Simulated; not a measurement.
IrRu₂: zone-centre modes

All numbers below come from DFT PBE, scalar-relativistic, plane waves, PAW. Settings: 420 eV plane-wave cutoff, Γ-centred 18×18×8 mesh, Fermi-Dirac smearing of 0.15 eV. No spin polarisation. Phonons by linear response, acoustic sum rule imposed.

Relaxed structure:
```
CELL_PARAMETERS angstrom
2.70792 0.00000 0.00000
-1.35396 2.34513 0.00000
0.00000 0.00000 6.64552
ATOMIC_POSITIONS crystal
Ru 0.66667 0.33333 0.66164
Ru 0.33333 0.66667 0.33836
Ir 0.00000 0.00000 0.00000
```

The cell was found from a structure generator's guess, not taken from experiment. In a metal, frequencies depend on the k mesh and the smearing, soft modes most. Spin–orbit coupling is left out, which matters for heavy elements.

Q: Is this structure stable against zone-centre distortions?

A: Yes, at Γ: no optical mode is imaginary. Strains and other wave vectors aren't tested by this run.

Q: List the optical modes at Γ (i marks imaginary ones).

A:
| frequency (cm⁻¹) | degeneracy |
| --- | --- |
| 103 | 2 |
| 130 | 2 |
| 186 | 1 |
| 231 | 1 |

Timing: the PBE phonon run behind this needed 6.5 min of wall time on one thread of Intel Xeon Gold 6455B (Sapphire Rapids), with a peak memory of 2.1 GiB. The host was shared, so the time is rough. The program was a development build.
